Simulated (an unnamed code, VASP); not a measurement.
# Two plane-wave programs on SiO

The input INCAR:

```
SYSTEM = SiO
ALGO = Normal
EDIFF = 1E-7
ENCUT = 520
GGA = PE
ISIF = 2
ISMEAR = -1
LASPH = .TRUE.
LCHARG = .FALSE.
LREAL = .FALSE.
LWAVE = .FALSE.
NBANDS = 12
NELM = 60
PREC = Accurate
SIGMA = 0.05
```

Contents of KPOINTS:

```
k-points
0
G
  9 9 9
  0 0 0
```

File POSCAR:

```
SiO
1.0
    0.0000000000      2.4336400000      2.4336400000
    2.4336400000      0.0000000000      2.4336400000
    2.4336400000      2.4336400000      0.0000000000
Si O
1 1
Direct
    0.7548200000      0.7432130000      0.7557210000
   -0.0291860000     -0.0003250000      0.0127120000
```

input.yaml

```yaml
crystal:
  lattice:
    - [0.0, 2.43364, 2.43364]
    - [2.43364, 0.0, 2.43364]
    - [2.43364, 2.43364, 0.0]
  atoms:
    - { symbol: Si, position: [0.75482, 0.743213, 0.755721] }
    - { symbol: O, position: [-0.029186, -0.000325, 0.012712] }
hamiltonian:
  xc: pbe
  pseudopotentials: { kind: paw }
kpoints:
  mp_grid: { grid: [9, 9, 9] }
scf:
  occupations: { method: fermi_dirac, width: 0.05 }
output:
  forces: true
  stress: true
  eigenvalues: true
```

Change from the starting cell: atoms moved at random, drawn with an rms of 0.05 Å.

Alike in both runs: task single point; functional PBE; k mesh 9 × 9 × 9; occupations fermi-dirac, width 0.05 eV; no spin polarisation.

|  | VASP | unnamed code |
| --- | --- | --- |
| version | VASP 6.6.1 | unnamed code |
| potentials or method | VASP PAW PBE potentials, release 64 (Si, O) | unnamed-code PAW |
| plane-wave cutoff (eV) | 520 | 420 |
| valence electrons in the cell | 10 | 10 |

The unnamed code gave:

```
gap on the k mesh at the Fermi level (eV)       : none
pressure (GPa)                                  : 0.0
largest component of the traceless stress (GPa) : 0.36
rms of the force components (eV/Å)              : 0.095
```

Problem. What did VASP give for the same quantities?

Solution. gap on the k mesh at the Fermi level (eV): none; pressure (GPa): 0.1; largest component of the traceless stress (GPa): 0.32; rms of the force components (eV/Å): 0.091.

Atom by atom the forces differ by 0.005 eV/Å (rms over components). A gap of «none» marks a metal or a gap that the smearing closes.

Caveats: the pressure holds a Pulay correction of +0.4 GPa for the finite cutoff (unnamed code).

Time and hardware:

|  | VASP | unnamed code |
| --- | --- | --- |
| wall time | not given | 5.2 s |
| run on | 1 core | 1 thread |
| processor | Intel Xeon Platinum 8488C (Sapphire Rapids) | Intel Xeon at 2.3 GHz |
| launch command | `mpirun -np 1 vasp_std > vasp.out` | `dft run input.yaml --threads 1 --pin off --max-ram 3584MiB --backend cpu --events-out ev --progress --plain --runs-dir out` |

Each run was timed once on a host shared with other jobs, which can slow it. A time includes anything else that the run computed. The unnamed code was a development build. These times show the scale of the cost.
